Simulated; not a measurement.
# BeI2: a single-point run

Wanted: a converged single-point run for BeI2, and a check of what comes out. The structure is shown as the input types it. The cell is built on a prototype (CdI2 type) and needn't be the phase found in nature.

Computed with an electronic-structure code (density functional or hybrid calculation with the settings of its input, plane waves (as first typed), unless a step's input says otherwise).

2 further runs of the same task are left out: 2 that didn't finish.

## 1. The starting structure

It takes space group P-3m1 (No. 164, trigonal). Conventional cell: a = 3.833 Å, b = 3.833 Å, c = 6.658 Å, α = 90.00°, β = 90.00°, γ = 120.00°. Be (site symmetry -3m) has 6 I at 2.68 Å as nearest neighbours. I (site symmetry 3m) is surrounded by 3 Be at 2.68 Å.

Coordinates:

```cif
data_structure
_symmetry_space_group_name_H-M 'P 1'
_symmetry_Int_Tables_number 1
_cell_length_a 3.8331
_cell_length_b 3.8331
_cell_length_c 6.6576
_cell_angle_alpha 90.000
_cell_angle_beta 90.000
_cell_angle_gamma 120.000
_cell_volume 84.71
loop_
_atom_site_label
_atom_site_type_symbol
_atom_site_fract_x
_atom_site_fract_y
_atom_site_fract_z
_atom_site_occupancy
Be1 Be 0.00000 0.00000 0.00000 1
I1 I 0.33333 0.66667 0.22758 1
I2 I 0.66667 0.33333 0.77242 1
```

## 2. The calculation

input.yaml

```yaml
crystal:
  lattice:
    - [3.833070822, 0.0, 0.0]
    - [-1.916535411, 3.3195367064, 0.0]
    - [0.0, 0.0, 6.6576119053]
  atoms:
    - { symbol: Be, position: [0.0, 0.0, 0.0] }
    - { symbol: I, position: [0.3333333333, 0.6666666667, 0.2275818555] }
    - { symbol: I, position: [0.6666666667, 0.3333333333, 0.7724181445] }
kpoints:
  mp_grid: { grid: [6, 6, 2] }
hamiltonian:
  xc: hse06
scf:
  occupations: { method: fixed }
  n_extra_bands: 4
  convergence: { dr2_threshold: 1.0 }
  max_iter: 81
output:
  forces: true
  stress: true
  eigenvalues: true
```

Started as:

```console
$ dft run input.yaml --threads 4 --pin off --max-ram 3686MiB --backend cpu --events-out ev --progress --plain --runs-dir out
```

Q: Will this input give a usable result? If not, why, and what should change?

The program finished normally, with warnings (force scf threshold loose, stress exchange threshold loose, stress scf threshold loose). Its log warns: «scf.convergence.dr2_threshold = 1e0 eV is looser than this run's default, which is 1e-7 eV or tighter. The error in the forces grows as the threshold's square root ...»

The threshold asked is loose, but the program put off the close and ended at dr2 = 2.8e-10, so little accuracy was lost here.

To check: delete scf.convergence.dr2_threshold (the default then holds).

Cost: two timed runs behind this (inputs of 3 atoms) took 16 s of wall time each, on 4 threads of Arm Neoverse V1. Of these: HSE06 single point, 16 s. The hosts were shared with other jobs. The program was a development build.
